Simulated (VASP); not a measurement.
# Ta (R-3m) in VASP: further runs

Runs on Ta. Level: r2SCAN. Tasks: single point, relaxation of cell and atoms.

All numbers are computed with VASP 6.6.1; they aren't measurements. Logs are shortened: lines on timing, memory, paths and dates and some standing lists are left out, and cuts for length are marked.

## Step 1: The structure

It takes space group R-3m (No. 166, trigonal). Conventional cell: a = 6.838 Å, b = 6.838 Å, c = 17.493 Å, α = 90.00°, β = 90.00°, γ = 120.00°. Ta (site symmetry m) has 6 Ta at 2.32 to 2.51 Å as nearest neighbours. Ta (site symmetry m) has 7 Ta at 2.48 to 2.80 Å as nearest neighbours.

The cell was built by a generator and needn't be a form met in nature.

## Step 2: Single point, r2SCAN

Contents of POSCAR:

```
Ta
1.0
    3.4191216666      1.9740308146      5.8309774820
   -3.4191216666      1.9740308146      5.8309774820
    0.0000000000     -3.9480616291      5.8309774820
Ta
12
Direct
    0.0101900000      0.6536100000      0.0101900000
    0.0101900000      0.0101900000      0.6536100000
    0.6536100000      0.0101900000      0.0101900000
    0.9898100000      0.3463900000      0.9898100000
    0.3463900000      0.9898100000      0.9898100000
    0.9898100000      0.9898100000      0.3463900000
    0.2211800000      0.6306000000      0.2211800000
    0.2211800000      0.2211800000      0.6306000000
    0.6306000000      0.2211800000      0.2211800000
    0.7788200000      0.3694000000      0.7788200000
    0.3694000000      0.7788200000      0.7788200000
    0.7788200000      0.7788200000      0.3694000000
```

Contents of INCAR.step1:

```
PREC = Accurate ; ENCUT = 520
ISMEAR = 0 ; SIGMA = 0.1
LREAL = False ; LASPH = True
NELM = 100 ; NBANDS = 78
GGA = PE ; ALGO = Normal
EDIFF = 1E-4 ; LWAVE = True
LCHARG = False
```

Contents of INCAR.step2:

```
PREC = Accurate ; ENCUT = 520
EDIFF = 1E-7 ; ISMEAR = 0
SIGMA = 0.1 ; LREAL = False
LASPH = True ; NELM = 100
ALGO = Normal ; ISIF = 2
LWAVE = False ; LCHARG = True
METAGGA = R2SCAN ; LMIXTAU = True
LELF = True ; LVHAR = True
NBANDS = 78 ; ISTART = 1
```

Contents of KPOINTS:

```
regular mesh
0
Gamma
  3 3 3
```

Potentials or basis: VASP PAW PBE potentials, release 64 (Ta_pv).

The run is started by

```
> cat potpaw_PBE.64/Ta_pv/POTCAR > POTCAR
> cp INCAR.step1 INCAR
> mpirun -np 1 vasp_std > vasp.out
> cp INCAR.step2 INCAR
> mpirun -np 1 vasp_std > vasp.out
```

OUTCAR:

```text
PREC = Accurate
   ENCUT = 520
   EDIFF = 1E-7
   ISMEAR = 0
   LREAL = False
   LASPH = True
   NELM = 100
   ISIF = 2
   METAGGA = R2SCAN
   ISTART = 1

 ion  position               nearest neighbor table
   1  0.010  0.654  0.010-   4 2.32   2 2.44   3 2.44   7 2.50  12 2.51  11 2.51
   2  0.010  0.010  0.654-   6 2.32   3 2.44   1 2.44   8 2.50  10 2.51  11 2.51
   3  0.654  0.010  0.010-   5 2.32   2 2.44   1 2.44   9 2.50  12 2.51  10 2.51
   4  0.990  0.346  0.990-   1 2.32   6 2.44   5 2.44  10 2.50   8 2.51   9 2.51
   5  0.346  0.990  0.990-   3 2.32   6 2.44   4 2.44  11 2.50   8 2.51   7 2.51
   6  0.990  0.990  0.346-   2 2.32   4 2.44   5 2.44  12 2.50   9 2.51   7 2.51
   7  0.221  0.631  0.221-  11 2.48  12 2.48   1 2.50   5 2.51   6 2.51   8 2.80   9 2.80
   8  0.221  0.221  0.631-  10 2.48  11 2.48   2 2.50   4 2.51   5 2.51   7 2.80   9 2.80
   9  0.631  0.221  0.221-  10 2.48  12 2.48   3 2.50   4 2.51   6 2.51   8 2.80   7 2.80
  10  0.779  0.369  0.779-   9 2.48   8 2.48   4 2.50   3 2.51   2 2.51  12 2.80  11 2.80
  11  0.369  0.779  0.779-   7 2.48   8 2.48   5 2.50   1 2.51   2 2.51  12 2.80  10 2.80
  12  0.779  0.779  0.369-   7 2.48   9 2.48   6 2.50   3 2.51   1 2.51  10 2.80  11 2.80

  LATTYP: Found a trigonal (rhomboedric) cell.
 ALAT       =     7.0418384690
 COS(alpha) =     0.5284942553

  Lattice vectors:

 A1 = (   3.4191216666,   1.9740308146,   5.8309774820)
 A2 = (  -3.4191216666,   1.9740308146,   5.8309774820)
 A3 = (   0.0000000000,  -3.9480616291,   5.8309774820)

Analysis of symmetry for initial positions (statically):
=====================================================================
 Subroutine PRICEL returns:
 Original cell was already a primitive cell.

 Routine SETGRP: Setting up the symmetry group for a
 trigonal (rhombohedral) supercell.

 Subroutine GETGRP returns: Found 12 space group operations
 (whereof 12 operations were pure point group operations)
 out of a pool of 12 trial point group operations.

The static configuration has the point symmetry D_3d.

Analysis of symmetry for dynamics (positions and initial velocities):
=====================================================================
 Subroutine PRICEL returns:
 Original cell was already a primitive cell.

 Routine SETGRP: Setting up the symmetry group for a
 trigonal (rhombohedral) supercell.

 Subroutine GETGRP returns: Found 12 space group operations
 (whereof 12 operations were pure point group operations)
 out of a pool of 12 trial point group operations.
[... 115 lines left out ...]
   EMIN   =  10.00;   EMAX   =-10.00  energy-range for DOS
   EFERMI =   0.00;   METHOD = LEGACY
   ISMEAR =     0;   SIGMA  =   0.10  broadening in eV -4-tet -1-fermi 0-gaus
   EFERMI_NEDOS =   21; number of points for ismear=-14 and -15
   IALGO  =     38    algorithm
   IMIX   =      4    mixing-type and parameters
     AMIX     =   0.40;   BMIX     =  1.00
     AMIX_MAG =   1.60;   BMIX_MAG =  1.00
  volume/ion in A,a.u.               =      19.68       132.79
  Fermi-wavevector in a.u.,A,eV,Ry     =   1.348587  2.548461 24.744753  1.818688
  Thomas-Fermi vector in A             =   2.476244
   LORBIT       =      0    0 simple, 1 ext, 2 COOP (PROOUT), +10 PAW based schemes
   METAGGA = R2SCAN    functional components
   LHFCALC =     F    Hartree Fock is set to
   AEXX    =    0.0000 exact exchange contribution
   IVDW    =     0    specifies the selected vdW correction
   LEPSILON=     F    determine dielectric tensor
   LRPA    =     F    only Hartree local field effects (RPA)
 non-spin polarized calculation
 Gauss-broadening in eV      SIGMA  =   0.10
  energy-cutoff  :      520.00
  volume of cell :      236.14
 maximum number of plane-waves:      6375
 NGX is ok and might be reduce to    54

 number of electron     131.9999992 magnetization

 Free energy of the ion-electron system (eV)
  ---------------------------------------------------
  ext. energy  EPLUGINS =         0.00000000
  ---------------------------------------------------
  free energy    TOTEN  =      -551.84630495 eV

  energy without entropy =     -551.81736299  energy(sigma->0) =     -551.83183397

 E-fermi :   4.6953     XC(G=0): -12.5149

 val. band max:        4.6782340936   @ k =   0.3333   0.3333   0.0000
 cond. band min:       4.7838131536   @ k =  -0.3333   0.3333   0.3333
 fundamental gap:      0.1055790600
 Fermi energy:         4.6953326881

 k-point     1 :       0.0000    0.0000    0.0000
  band No.  band energies     occupation
      1     -32.3183      2.00000
      2     -31.7798      2.00000
      3     -31.7798      2.00000
      4     -31.5493      2.00000
      5     -31.4031      2.00000
      6     -31.3505      2.00000
[... 475 lines left out ...]
     77       6.4526      0.00000
     78       6.5681      0.00000

------------------------ aborting loop because EDIFF is reached ----------------------------------------

  FORCE on cell =-STRESS in cart. coord.  units (eV):
  Direction    XX          YY          ZZ          XY          YZ          ZX
  --------------------------------------------------------------------------------------
  -------------------------------------------------------------------------------------
  Total       74.8565318     74.8565318     83.5973358      0.0000000      0.0000000      0.0000000
  in kB      507.9011393    507.9011393    567.2074443      0.0000000      0.0000000      0.0000000
  external PRESSURE =     527.6699077 kB  Pullay stress =       0.0000000 kB

 VOLUME and BASIS-vectors are now :
 -----------------------------------------------------------------------------
  energy-cutoff  :      520.00
  volume of cell :      236.14
      direct lattice vectors                 reciprocal lattice vectors
     3.419121667  1.974030815  5.830977482     0.146236387  0.084429618  0.057165944
    -3.419121667  1.974030815  5.830977482    -0.146236387  0.084429618  0.057165944
     0.000000000 -3.948061629  5.830977482     0.000000000 -0.168859235  0.057165944

 POSITION                                       TOTAL-FORCE (eV/Angst)
 -----------------------------------------------------------------------------------
     -2.19993      1.27013      3.93002         2.934302     -1.694120     -0.310801
      0.00000     -2.54026      3.93002         0.000000      3.388240     -0.310801
      2.19993      1.27013      3.93002        -2.934302     -1.694120     -0.310801
      2.19993     -1.27013     13.56291        -2.934302      1.694120      0.310801
     -2.19993     -1.27013     13.56291         2.934302      1.694120      0.310801
      0.00000      2.54026     13.56291         0.000000     -3.388240      0.310801
     -1.39986      0.80821      6.25641         4.170487     -2.407832      1.429910
      0.00000     -1.61642      6.25641         0.000000      4.815663      1.429910
      1.39986      0.80821      6.25641        -4.170487     -2.407832      1.429910
      1.39986     -0.80821     11.23653        -4.170487      2.407832     -1.429910
     -1.39986     -0.80821     11.23653         4.170487      2.407832     -1.429910
      0.00000      1.61642     11.23653         0.000000     -4.815663     -1.429910
 -----------------------------------------------------------------------------------
    total drift:                               -0.000000      0.000000      0.000000

  FREE ENERGIE OF THE ION-ELECTRON SYSTEM (eV)
  ---------------------------------------------------
  free  energy   TOTEN  =      -551.8463049494 eV

  energy  without entropy=     -551.8173629919  energy(sigma->0) =     -551.83183397
```

Wall time 13 min (1 thread of Intel Xeon Platinum 8559C (Emerald Rapids), shared host); peak memory 0.43 GiB.

Results:

| Property | Result |
| --- | --- |
| Free energy | -551.8463 eV |
| Pressure | 52.8 GPa |
| Largest force | 5.023 eV/Å |
| Band gap on the k mesh | none (metal or under the smearing width) |

Forces in eV/Å, atoms in the order of the input:
```
Ta   2.934 -1.694 -0.311
Ta   0.000  3.388 -0.311
Ta  -2.934 -1.694 -0.311
Ta  -2.934  1.694  0.311
Ta   2.934  1.694  0.311
Ta   0.000 -3.388  0.311
Ta   4.170 -2.408  1.430
Ta   0.000  4.816  1.430
Ta  -4.170 -2.408  1.430
Ta  -4.170  2.408 -1.430
Ta   4.170  2.408 -1.430
Ta   0.000 -4.816 -1.430
```

Caveat: the k mesh is coarse (spacing up to 0.37 Å⁻¹), so the values aren't converged; the pressure on the cell as given is tens of GPa; the PAW data sets were made with another functional, which shifts forces and pressure a little.

## Step 3: Single point, r2SCAN

This run uses another cell than the first one: it holds 2 atoms, not 12.

Contents of POSCAR:

```
Ta
1.0
    0.0000000000      2.4334174429      5.1476288821
    1.5036472856      0.0000000000      5.1476288821
    1.5036472856      2.4334174429      0.0000000000
Ta
2
Direct
    0.1335864579      0.1335864579      0.8664135421
    0.8664135421      0.8664135421      0.1335864579
```

Contents of INCAR.step1:

```
SYSTEM = Ta
  PREC = Accurate
  ENCUT = 520
  ISMEAR = 0
  SIGMA = 0.1
  LREAL = .False.
  LASPH = .True.
  NELM = 100
  NBANDS = 18
  GGA = PE
  ALGO = Normal
  EDIFF = 1E-4
  LWAVE = .True.
  LCHARG = .False.
```

Contents of INCAR.step2:

```
SYSTEM = Ta
  PREC = Accurate
  ENCUT = 520
  EDIFF = 1E-6
  ISMEAR = 0
  SIGMA = 0.1
  LREAL = .False.
  LASPH = .True.
  NELM = 100
  ALGO = Normal
  ISIF = 2
  LWAVE = .False.
  LCHARG = .False.
  METAGGA = R2SCAN
  LMIXTAU = .True.
  NBANDS = 18
  ISTART = 1
```

Contents of KPOINTS:

```
regular mesh
0
Gamma
  6 6 6
  0 0 0
```

Potentials or basis: VASP PAW PBE potentials, release 64 (Ta_pv).

The run is started by

```
> cat potpaw_PBE.64/Ta_pv/POTCAR > POTCAR
> cp INCAR.step1 INCAR
> mpirun -np 1 vasp_std > vasp.out
> cp INCAR.step2 INCAR
> mpirun -np 1 vasp_std > vasp.out
```

Wall time 1.9 min (1 thread of Intel Xeon Platinum 8559C (Emerald Rapids), shared host); peak memory 0.21 GiB.

The run converged. Its results:

- Free energy: -96.3675 eV
- Pressure: 0.6 GPa
- Band gap on the k mesh: none (metal or under the smearing width)

Stress tensor (GPa, compression positive):
```
0.56 0.00 0.00
0.00 0.64 0.00
0.00 0.00 0.64
```

Levels at points of the mesh, in eV from the Fermi level:
```tsv
k point	band 7	band 8	band 9	band 10	band 11	band 12	band 13	band 14	band 15	band 16
(0.00, 0.00, 0.00)	-8.52	-4.78	-1.90	-0.09	-0.02	0.49	1.62	2.18	3.14	3.47
(0.50, 0.00, 0.00)	-4.49	-4.11	-2.76	-2.22	0.17	1.22	2.50	4.56	4.70	6.42
(0.50, 0.50, 0.00)	-6.75	-6.48	-2.53	-0.42	0.10	1.00	1.77	1.88	2.12	3.93
(0.50, 0.00, 0.50)	-4.80	-4.38	-3.43	-0.40	0.56	1.48	2.84	3.23	6.58	6.89
(0.00, 0.50, 0.50)	-4.13	-3.48	-2.83	-2.37	-0.04	0.08	2.98	5.34	5.94	6.67
```

Caveat: the k mesh is coarse (spacing up to 0.42 Å⁻¹), so the values aren't converged; the PAW data sets were made with another functional, which shifts forces and pressure a little.

[end of part 1 of 2]
